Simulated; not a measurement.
# Time and memory for RbMgCl₃

```yaml
crystal:
  lattice:
    - [7.095, 0.0, 0.0]
    - [-3.5475, 6.1444502399, 0.0]
    - [0.0, 0.0, 17.578]
  atoms:
    - { symbol: Rb, position: [0.3333333333, 0.6666666667, 0.0883110405] }
    - { symbol: Rb, position: [0.6666666667, 0.3333333333, 0.5883110405] }
    - { symbol: Rb, position: [0.3333333333, 0.6666666667, 0.4116889595] }
    - { symbol: Rb, position: [0.6666666667, 0.3333333333, 0.9116889595] }
    - { symbol: Rb, position: [0.0, 0.0, 0.25] }
    - { symbol: Rb, position: [0.0, 0.0, 0.75] }
    - { symbol: Mg, position: [0.0, 0.0, 0.0] }
    - { symbol: Mg, position: [0.0, 0.0, 0.5] }
    - { symbol: Mg, position: [0.3333333333, 0.6666666667, 0.8393880696] }
    - { symbol: Mg, position: [0.6666666667, 0.3333333333, 0.3393880696] }
    - { symbol: Mg, position: [0.3333333333, 0.6666666667, 0.6606119304] }
    - { symbol: Mg, position: [0.6666666667, 0.3333333333, 0.1606119304] }
    - { symbol: Cl, position: [0.5070233106, 0.0140466212, 0.25] }
    - { symbol: Cl, position: [0.4929766894, 0.5070233106, 0.75] }
    - { symbol: Cl, position: [0.9859533788, 0.4929766894, 0.25] }
    - { symbol: Cl, position: [0.4929766894, 0.9859533788, 0.75] }
    - { symbol: Cl, position: [0.5070233106, 0.4929766894, 0.25] }
    - { symbol: Cl, position: [0.0140466212, 0.5070233106, 0.75] }
    - { symbol: Cl, position: [0.8421828427, 0.6843656855, 0.081960983] }
    - { symbol: Cl, position: [0.1659545818, 0.8340454182, 0.581960983] }
    - { symbol: Cl, position: [0.3319091635, 0.1659545818, 0.081960983] }
    - { symbol: Cl, position: [0.1659545818, 0.3319091635, 0.581960983] }
    - { symbol: Cl, position: [0.8340454182, 0.1659545818, 0.081960983] }
    - { symbol: Cl, position: [0.6680908365, 0.8340454182, 0.581960983] }
    - { symbol: Cl, position: [0.3319091635, 0.1659545818, 0.418039017] }
    - { symbol: Cl, position: [0.1659545818, 0.8340454182, 0.918039017] }
    - { symbol: Cl, position: [0.8340454182, 0.6680908365, 0.418039017] }
    - { symbol: Cl, position: [0.6680908365, 0.8340454182, 0.918039017] }
    - { symbol: Cl, position: [0.8340454182, 0.1659545818, 0.418039017] }
    - { symbol: Cl, position: [0.1659545818, 0.3319091635, 0.918039017] }
kpoints:
  mp_grid: { grid: [5, 5, 2] }
scf:
  occupations: { method: fermi_dirac, width: 0.02 }
hamiltonian:
  xc: pbe
  pseudopotentials: { kind: paw }
output:
  forces: true
  stress: true
  populations: true
  efg:
    quadrupole_moments_barn: { Rb: 0.1335, Mg: 0.1994, Cl: -0.08112 }
    contact_densities: true
  write_density: true
  write_potential: true
  elf: true
  volumetric_format: npy
```

```sh
dft run input.yaml --threads 4 --pin off --max-ram 8192MiB --backend cpu --events-out ev --progress --plain --runs-dir out
```

It runs on 4 threads of Intel Xeon Platinum 8488C (Sapphire Rapids) (x86_64; 72 cores open to the job, memory cap 8.0 GiB, no GPU), a shared host with a load of 0.6 a core.

(1) Estimate the wall time and the peak memory.

Results:

(1) About 76 s of wall time (4.7 min of CPU time) and 3.1 GiB. The run holds 240 valence electrons in 150 bands, about 14969 plane waves a k-point and 18 irreducible k-points, and took 6 SCF iterations. Times on a shared host vary by tens of per cent.
